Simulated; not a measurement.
Here is an unrelaxed guess for ZnCd5O6.

```yaml
crystal:
  lattice:
    - [3.54513, 0.00000, 0.00000]
    - [0.00000, 3.54513, 0.00000]
    - [0.00000, 0.00000, 15.04070]
  atoms:
    - { symbol: Zn, position: [0.50000, 0.50000, 0.50000] }
    - { symbol: Cd, position: [0.00000, 0.00000, 0.00000] }
    - { symbol: Cd, position: [0.50000, 0.50000, 0.16667] }
    - { symbol: Cd, position: [0.00000, 0.00000, 0.33333] }
    - { symbol: Cd, position: [0.00000, 0.00000, 0.66667] }
    - { symbol: Cd, position: [0.50000, 0.50000, 0.83333] }
    - { symbol: O, position: [0.00000, 0.00000, 0.16667] }
    - { symbol: O, position: [0.50000, 0.50000, 0.33333] }
    - { symbol: O, position: [0.00000, 0.00000, 0.50000] }
    - { symbol: O, position: [0.50000, 0.50000, 0.66667] }
    - { symbol: O, position: [0.00000, 0.00000, 0.83333] }
    - { symbol: O, position: [0.50000, 0.50000, 0.00000] }
```

Method: DFT PBE, scalar-relativistic, plane waves, PAW. Plane waves to 420 eV, a k mesh through Γ of 6×6×1 on the computed 12-atom cell and Gaussian smearing (0.10 eV); no spin polarisation.

Energies over the elements count from the elements' standard structures at the same level (O₂ as a molecule), with no fitted energy shifts.

Question: Estimate its pressure, forces and energy as it stands.

Answer: The pressure is -15.5 GPa (the mean over three directions, positive in compression), the largest force is 0.39 eV/Å, and the energy is −0.85 eV/atom against the elements. The shortest distance is 2.51 Å.

Question: Is it a good guess?

Answer: A fair one: relaxing gains about 0.17 eV/atom (the start's value is from the coarse mesh, so the gain is rough) in 15 ionic steps and ends at −1.02 eV/atom on the finer mesh. The symmetry stays P4/mmm (No. 123). The volume per atom shrinks by 17.1 %, from 15.8 to 13.1 Å³. The shortest distance goes from 2.51 Å (Cd–O and Zn–O) to 2.13 Å (Zn–O). Conventional cell: a = 3.343 Å, c = 14.024 Å. Zn is surrounded by 2 O at 2.13 Å and 4 O at 2.36 Å; Cd on a site of symmetry 4/mmm is surrounded by 6 O at 2.36–2.40 Å; O on a site of symmetry 4mm is surrounded by 6 Cd at 2.36–2.40 Å; 5 more sites not described.

The last run used a 12×12×4 mesh (in the run's order of axes) for its 12-atom cell and Gaussian smearing of 0.10 eV. The relaxation can't lower the symmetry of the start, and the grade says only how near the guess is to its own end. Symmetry constrained the relaxation, so the result can be a saddle point. Another cell of ZnCd5O6 relaxed alike, in P-4m2, lies 31 meV/atom lower, so this cell isn't the stable form at this level.

Wall-clock times with 12 atoms in the input, where recorded: PBE single point (3 runs), 15 s to 1.8 min each; PBE cell relaxation (4 runs), 81 s to 8.8 min each. They ran on one thread of AMD EPYC (Zen 3). Launch command: `dft run input.yaml --threads 1 --pin off --max-ram 2560MiB --backend cpu --events-out ev --progress --plain --runs-dir out`. Each time covers all that its run computed. The hosts were shared, and the program was a development build.
